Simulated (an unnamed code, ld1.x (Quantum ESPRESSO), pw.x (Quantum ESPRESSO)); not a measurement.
From atom to crystal: RRKJ potential for lead

```
Element                 : Pb (Z = 82)
Generator               : ld1.x (Quantum ESPRESSO) 7.5
Type                    : norm-conserving RRKJ (Kleinman–Bylander form)
Functional              : PBE
Relativity              : scalar-relativistic
Frozen core             : [Xe] 4f14
Valence charge          : 14
Reference configuration : 5d10 6s2 6p1 (charge +1)
Partial waves           : 6s (bound): rc 1.85 bohr; 5d (bound): rc 1.40 bohr; 6p (bound): rc 2.15 bohr
Local potential         : the p channel
Core correction         : Bessel-smoothed model core, default radius (core density twice the valence density)
rho0                    : 0.02
```

Crystal test: diamond Pb in pw.x 7.5, no spin, 8³ k-points, Fermi–Dirac smearing 0.01 Ry, cutoffs 170/680 Ry. The lattice is a test structure that the element need not adopt, and mesh and smearing are coarse.

pw.x input:

```
&control
  calculation='scf', prefix='x', pseudo_dir='./', outdir='./tmp', tstress=.true., disk_io='none'
/
&system
  ibrav=0, nat=2, ntyp=1, ecutwfc=170, ecutrho=680, nbnd=23,
  occupations='smearing', smearing='fd', degauss=0.01
/
&electrons
  conv_thr=1e-09, mixing_beta=0.4, electron_maxstep=70
/
ATOMIC_SPECIES
Pb 1.0 Pb.UPF
CELL_PARAMETERS angstrom
  0.00000000 3.53355483 3.53355483
  3.53355483 0.00000000 3.53355483
  3.53355483 3.53355483 0.00000000
ATOMIC_POSITIONS crystal
Pb 0.0000 0.0000 0.0000
Pb 0.2500 0.2500 0.2500
K_POINTS automatic
8 8 8 0 0 0
```

```bash
pw.x < Pb.scf.in > Pb.scf.out
```

Task: How does the run end?

Result: It converges; the pressure is 0.62 GPa against -0.02 GPa from all-electron LAPW. This is a poor potential for the solid. The log shows:

```
     number of k points=    29  Fermi-Dirac smearing, width (Ry)=  0.0100
     iteration #  1     ecut=   170.00 Ry     beta= 0.40
     total energy              =    -353.71265372 Ry
     estimated scf accuracy    <       1.61714070 Ry
     iteration #  2     ecut=   170.00 Ry     beta= 0.40
     total energy              =    -353.84933339 Ry
     estimated scf accuracy    <       0.10626369 Ry
     iteration #  3     ecut=   170.00 Ry     beta= 0.40
     total energy              =    -353.87067921 Ry
     estimated scf accuracy    <       0.00197773 Ry
     iteration #  4     ecut=   170.00 Ry     beta= 0.40
     total energy              =    -353.87077132 Ry
     estimated scf accuracy    <       0.00017950 Ry
     iteration #  5     ecut=   170.00 Ry     beta= 0.40
     total energy              =    -353.87079648 Ry
     estimated scf accuracy    <       0.00000257 Ry
     iteration #  6     ecut=   170.00 Ry     beta= 0.40
     total energy              =    -353.87079598 Ry
     estimated scf accuracy    <       0.00000162 Ry
     iteration #  7     ecut=   170.00 Ry     beta= 0.40
     total energy              =    -353.87079651 Ry
     estimated scf accuracy    <       0.00000028 Ry
     iteration #  8     ecut=   170.00 Ry     beta= 0.40
     total energy              =    -353.87079655 Ry
     estimated scf accuracy    <          5.7E-09 Ry
     iteration #  9     ecut=   170.00 Ry     beta= 0.40
     the Fermi energy is     6.4406 ev
!    total energy              =    -353.87079655 Ry
     estimated scf accuracy    <          2.7E-10 Ry
     smearing contrib. (-TS)   =      -0.00308185 Ry
     The total energy is F=E-TS. E is the sum of the following terms:
     one-electron contribution =    -118.54074019 Ry
     hartree contribution      =      75.80734510 Ry
     xc contribution           =    -153.01823065 Ry
     ewald contribution        =    -158.11608897 Ry
     convergence has been achieved in   9 iterations
          total   stress  (Ry/bohr**3)                   (kbar)     P=        6.18
     Message from routine punch:
     Nothing written, as per user request (disk_io='none')
```

Time and hardware: one of the runs behind this took 1.4 s on one thread of Arm Neoverse V2. The host was shared, so the time is rough.
